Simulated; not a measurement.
# TlF: a single-point run

Wanted: a converged single-point run for TlF, and a check of what comes out. The structure is shown as the input types it. The cell is built on a prototype (h-MgO type) and needn't be the phase found in nature.

Method: density functional or hybrid calculation with the settings of its input, plane waves (as first typed).

2 further runs of the same task are left out: 1 for a known fault of the program, 1 that didn't finish.

## 1. Starting point

It takes space group P6_3/mmc (No. 194, hexagonal). Conventional cell: a = 4.615 Å, b = 4.615 Å, c = 5.582 Å, α = 90.00°, β = 90.00°, γ = 120.00°. Around Tl (site symmetry -6m2) lie 5 F at 2.66 to 2.79 Å. F (site symmetry -6m2) has 5 Tl at 2.66 to 2.79 Å as nearest neighbours.

Structure file:

```xyz
4
Lattice="4.6146 0.0000 0.0000 -2.3073 3.9964 0.0000 0.0000 0.0000 5.5822" Properties=species:S:1:pos:R:3 pbc="T T T"
Tl    0.0000    2.6643    1.3955
Tl    2.3073    1.3321    4.1866
F     2.3073    1.3321    1.3955
F     0.0000    2.6643    4.1866
```

## 2. Running it

Input file input.yaml:

```yaml
crystal:
  lattice:
    - [4.6146248747, 0.0, 0.0]
    - [-2.3073124374, 3.9963823704, 0.0]
    - [0.0, 0.0, 5.5821882798]
  atoms:
    - { symbol: Tl, position: [0.3333333333, 0.6666666667, 0.25] }
    - { symbol: Tl, position: [0.6666666667, 0.3333333333, 0.75] }
    - { symbol: F, position: [0.6666666667, 0.3333333333, 0.25] }
    - { symbol: F, position: [0.3333333333, 0.6666666667, 0.75] }
kpoints:
  mp_grid: { grid: [1, 1, 1] }
hamiltonian:
  xc: hse06
scf:
  occupations: { method: fixed }
  n_extra_bands: 5
output:
  forces: true
  stress: true
  eigenvalues: true
```

Launch:

```
dft run input.yaml --threads 4 --pin off --max-ram 3686MiB --backend cpu --events-out ev --progress --plain --runs-dir out
```

Q: Will this input give a usable result? If not, why, and what should change?

The program finished normally, with warnings (gap may close across zone, stress exchange threshold loose, stress scf threshold loose). Its log warns: «output.stress: scf.convergence.dr2_threshold = 1e-7 eV (the SCF's general default) is looser than the 4e-10 eV advised for a printed stress (1e-10 eV for each atom of the ...»

Look at the input: kpoints.mp_grid.grid is [1, 1, 1]. The zone is sampled at a single point, which suits only large cells or molecules.

Run again and compare: set kpoints.mp_grid.grid to [6, 6, 2].

Of two timed runs behind this (inputs of 4 atoms), the shorter needed 6.5 s of wall time and the longer 55 s, on 4 threads (processor not recorded). Of these: HSE06 single point, 55 s. The program was a development build.
